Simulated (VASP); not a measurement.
# CuO (Pm-3m) in VASP: notebook

Aim: see how the results for CuO move with the level of theory and the settings. Levels: r2SCAN, MS2, r2SCAN+D3(BJ). Tasks: relaxation of cell and atoms.

All numbers are computed with VASP 6.6.1; they aren't measurements. Logs are shortened: lines on timing, memory, paths and dates and some standing lists are left out, and cuts for length are marked.

**1. Starting point**

Symmetry: Pm-3m, No. 221, cubic system. Conventional cell: a = 2.553 Å, b = 2.553 Å, c = 2.553 Å, α = 90.00°, β = 90.00°, γ = 90.00°. Cu (site symmetry m-3m) has 8 O at 2.21 Å as nearest neighbours. O (site symmetry m-3m) is surrounded by 8 Cu at 2.21 Å.

Measurements of this composition are mostly on another form, of space group No. 15.

**2. Relaxation of cell and atoms, r2SCAN**

INCAR

```
SYSTEM = CuO
PREC     = Accurate       ! precision mode
ENCUT    = 600            ! plane-wave cutoff, eV
EDIFF    = 1E-7           ! SCF threshold, eV
ISMEAR   = 0              ! smearing method
SIGMA    = 0.05           ! smearing width, eV
LREAL    = .False.        ! projectors in reciprocal space
LASPH    = .True.         ! aspherical terms in the spheres
NELM     = 80             ! most SCF steps
ALGO     = Normal         ! electronic algorithm
ISIF     = 3              ! what is computed and relaxed
LWAVE    = .False.        ! write WAVECAR
LCHARG   = .False.        ! write CHGCAR
METAGGA  = R2SCAN         ! meta-GGA
LMIXTAU  = .True.       
IBRION   = 2              ! ionic algorithm
NSW      = 60             ! ionic steps
EDIFFG   = -0.01          ! ionic threshold
```

KPOINTS

```
regular mesh
0
Gamma
  10 10 10
  0 0 0
```

POSCAR

```
CuO
1.0
    2.5525506100      0.0000000000      0.0000000000
    0.0000000000      2.5525506100      0.0000000000
    0.0000000000      0.0000000000      2.5525506100
Cu O
1 1
Direct
    0.0000000000      0.0000000000      0.0000000000
    0.5000000000      0.5000000000      0.5000000000
```

Potentials or basis: VASP PAW PBE potentials, release 64 (Cu, O).

Started as:

```
> cat potpaw_PBE.64/Cu/POTCAR potpaw_PBE.64/O/POTCAR > POTCAR
> mpirun -np 1 vasp_std > vasp.out
```

OUTCAR:

```text
SYSTEM = CuO
   PREC = Accurate
   ENCUT = 600
   EDIFF = 1E-7
   ISMEAR = 0
   LREAL = .False.
   LASPH = .True.
   NELM = 80
   ISIF = 3
   METAGGA = R2SCAN
   IBRION = 2
   NSW = 60
   EDIFFG = -0.01

 ion  position               nearest neighbor table
   1  0.000  0.000  0.000-   2 2.21   2 2.21   2 2.21   2 2.21   2 2.21   2 2.21   2 2.21   2 2.21

   2  0.500  0.500  0.500-   1 2.21   1 2.21   1 2.21   1 2.21   1 2.21   1 2.21   1 2.21   1 2.21

  LATTYP: Found a simple cubic cell.
 ALAT       =     2.5525506100

  Lattice vectors:

 A1 = (   2.5525506100,   0.0000000000,   0.0000000000)
 A2 = (   0.0000000000,   2.5525506100,   0.0000000000)
 A3 = (   0.0000000000,   0.0000000000,   2.5525506100)

Analysis of symmetry for initial positions (statically):
=====================================================================
 Subroutine PRICEL returns:
 Original cell was already a primitive cell.

 Routine SETGRP: Setting up the symmetry group for a
 simple cubic supercell.

 Subroutine GETGRP returns: Found 48 space group operations
 (whereof 48 operations were pure point group operations)
 out of a pool of 48 trial point group operations.

The static configuration has the point symmetry O_h .

Analysis of symmetry for dynamics (positions and initial velocities):
=====================================================================
 Subroutine PRICEL returns:
 Original cell was already a primitive cell.

 Routine SETGRP: Setting up the symmetry group for a
 simple cubic supercell.

 Subroutine GETGRP returns: Found 48 space group operations
 (whereof 48 operations were pure point group operations)
 out of a pool of 48 trial point group operations.

The dynamic configuration has the point symmetry O_h .

 Subroutine INISYM returns: Found 48 space group operations
 (whereof 48 operations are pure point group operations),
 and found     1 'primitive' translations

----------------------------------------------------------------------------------------

                                     Primitive cell

  volume of cell :      16.6312

  direct lattice vectors                    reciprocal lattice vectors
[... 105 lines left out ...]
   IMIX   =      4    mixing-type and parameters
     AMIX     =   0.40;   BMIX     =  1.00
     AMIX_MAG =   1.60;   BMIX_MAG =  1.00
  volume/ion in A,a.u.               =       8.32        56.12
  Fermi-wavevector in a.u.,A,eV,Ry     =   1.649112  3.116370 37.001994  2.719570
  Thomas-Fermi vector in A             =   2.738287
   LORBIT       =      0    0 simple, 1 ext, 2 COOP (PROOUT), +10 PAW based schemes
   METAGGA = R2SCAN    functional components
   LHFCALC =     F    Hartree Fock is set to
   AEXX    =    0.0000 exact exchange contribution
   IVDW    =     0    specifies the selected vdW correction
   LEPSILON=     F    determine dielectric tensor
   LRPA    =     F    only Hartree local field effects (RPA)
 conjugate gradient relaxation of ions
 non-spin polarized calculation
 Gauss-broadening in eV      SIGMA  =   0.05
  energy-cutoff  :      600.00
  volume of cell :       16.63
 maximum number of plane-waves:       568
   NGX = 11   NGY = 11   NGZ = 11

--------------------------------------- Ionic step        1  -------------------------------------------

 number of electron      16.9999977 magnetization

 Free energy of the ion-electron system (eV)
  ---------------------------------------------------
  ext. energy  EPLUGINS =         0.00000000
  ---------------------------------------------------
  free energy    TOTEN  =       -16.89654335 eV

  energy without entropy =      -16.89391504  energy(sigma->0) =      -16.89522919

------------------------ aborting loop because EDIFF is reached ----------------------------------------

  FORCE on cell =-STRESS in cart. coord.  units (eV):
  Direction    XX          YY          ZZ          XY          YZ          ZX
  --------------------------------------------------------------------------------------
  -------------------------------------------------------------------------------------
  Total        1.2971276      1.2971276      1.2971276      0.0000000      0.0000000      0.0000000
  in kB      124.9597665    124.9597665    124.9597665      0.0000000      0.0000000      0.0000000
  external PRESSURE =     124.9597665 kB  Pullay stress =       0.0000000 kB
[... 59 lines left out ...]
--------------------------------------- Ionic step        3  -------------------------------------------

 number of electron      17.0000003 magnetization

 Free energy of the ion-electron system (eV)
  ---------------------------------------------------
  ext. energy  EPLUGINS =         0.00000000
  ---------------------------------------------------
  free energy    TOTEN  =       -16.93120897 eV

  energy without entropy =      -16.92790838  energy(sigma->0) =      -16.92955867

 E-fermi :   6.5865     XC(G=0): -13.7465

 val. band max:        6.5597652146   @ k =   0.5000   0.3000   0.1000
 cond. band min:       6.5896058580   @ k =   0.5000   0.1000   0.0000
 fundamental gap:      0.0298406434
 Fermi energy:         6.5864686931

 k-point     1 :       0.0000    0.0000    0.0000
  band No.  band energies     occupation
      1     -14.0038      2.00000
      2       3.1336      2.00000
      3       3.1336      2.00000
      4       4.6107      2.00000
      5       4.6107      2.00000
      6       4.6107      2.00000
      7       4.9241      2.00000
      8       4.9241      2.00000
      9       4.9241      2.00000
     10       8.1256      0.00000
     11      23.3718      0.00000
     12      23.3718      0.00000
[... 331 lines left out ...]
 k-point    24 :       0.3000    0.1000    0.1000
  band No.  band energies     occupation
      1     -13.0690      2.00000
      2       0.2623      2.00000
      3       2.8329      2.00000
      4       3.2272      2.00000
      5       3.6187      2.00000
      6       4.7211      2.00000
      7       4.9500      2.00000
      8       5.8439      2.00000
      9       6.4984      1.98730
     10      12.3084      0.00000
     11      19.0589      0.00000
     12      23.0142      0.00000

 [... further k-points ...]

------------------------ aborting loop because EDIFF is reached ----------------------------------------

  FORCE on cell =-STRESS in cart. coord.  units (eV):
  Direction    XX          YY          ZZ          XY          YZ          ZX
  --------------------------------------------------------------------------------------
  -------------------------------------------------------------------------------------
  Total       -0.0029323     -0.0029323     -0.0029323      0.0000000      0.0000000     -0.0000000
  in kB       -0.2673543     -0.2673543     -0.2673543      0.0000000      0.0000000     -0.0000000
  external PRESSURE =      -0.2673543 kB  Pullay stress =       0.0000000 kB
[... 17 lines left out ...]
  FREE ENERGIE OF THE ION-ELECTRON SYSTEM (eV)
  ---------------------------------------------------
  free  energy   TOTEN  =       -16.9312089660 eV

  energy  without entropy=      -16.9279083779  energy(sigma->0) =      -16.92955867

 reached required accuracy - stopping structural energy minimisation
```

OSZICAR:

```text
N       E                     dE             d eps       ncg     rms          rms(c)
DAV:   1     0.100466499633E+03    0.10047E+03   -0.97119E+03  1436   0.258E+03
DAV:   2    -0.144022386204E+02   -0.11487E+03   -0.10446E+03  1396   0.376E+02
DAV:   3    -0.231834913096E+02   -0.87813E+01   -0.79286E+01  1552   0.114E+02
[... 37 lines left out ...]
DAV:   7    -0.169312118895E+02   -0.11939E-03   -0.12147E-04  1364   0.143E-01    0.304E-02
DAV:   8    -0.169312070224E+02    0.48671E-05   -0.38564E-05  1980   0.150E-01    0.123E-02
DAV:   9    -0.169312080430E+02   -0.10206E-05   -0.16439E-05  1596   0.119E-01    0.319E-03
DAV:  10    -0.169312089237E+02   -0.88071E-06   -0.13525E-06  1788   0.298E-02    0.124E-03
DAV:  11    -0.169312089660E+02   -0.42316E-07   -0.17725E-07   912   0.791E-03
   3 F= -.16931209E+02 E0= -.16929559E+02  d E =-.346656E-01
```

Wall time 2.1 min (1 thread of Intel Xeon Platinum 8259CL at 2.50GHz (Skylake/Cascade Lake), shared host); peak memory 0.14 GiB.

What came out:

```
Free energy                            : -16.9312 eV
Relaxed volume                         : 8.79 Å³/atom
Relaxed cell                           : a = 2.600 Å, b = 2.600 Å, c = 2.600 Å, α = 90.00°, β = 90.00°, γ = 90.00°
Space group after relaxing (to 0.05 Å) : Pm-3m (No. 221)
Energy gained by relaxing              : 17.3 meV/atom
Ionic steps                            : 3
Pressure after relaxing                : 0.0 GPa
Band gap on the k mesh                 : none (metal or under the smearing width)
```

The path:
```csv
step,energy change (eV),largest force (eV/Å),pressure (GPa),volume (Å³)
1,0.0000,0.0000,12.50,16.63
2,-0.0199,0.0000,-6.77,18.24
3,-0.0347,0.0000,-0.03,17.57
```

Final structure:
```xyz
2
Lattice="2.5998 0.0000 0.0000 0.0000 2.5998 0.0000 0.0000 0.0000 2.5998" Properties=species:S:1:pos:R:3 pbc="T T T"
Cu    0.0000    0.0000    0.0000
O     1.2999    1.2999    1.2999
```

Caveat: the PAW data sets were made with another functional, which shifts forces and pressure a little; an odd number of electrons without spin polarisation forces a metal; a magnetic or distorted state may lie lower; the run has no spin polarisation; semilocal functionals often make such compounds metallic where correlation or magnetic order opens a gap, which also shifts bond lengths. With open d or f shells a metallic result of r2SCAN can be an artefact of self-interaction; +U or a hybrid may open a gap.

[end of part 1 of 2]
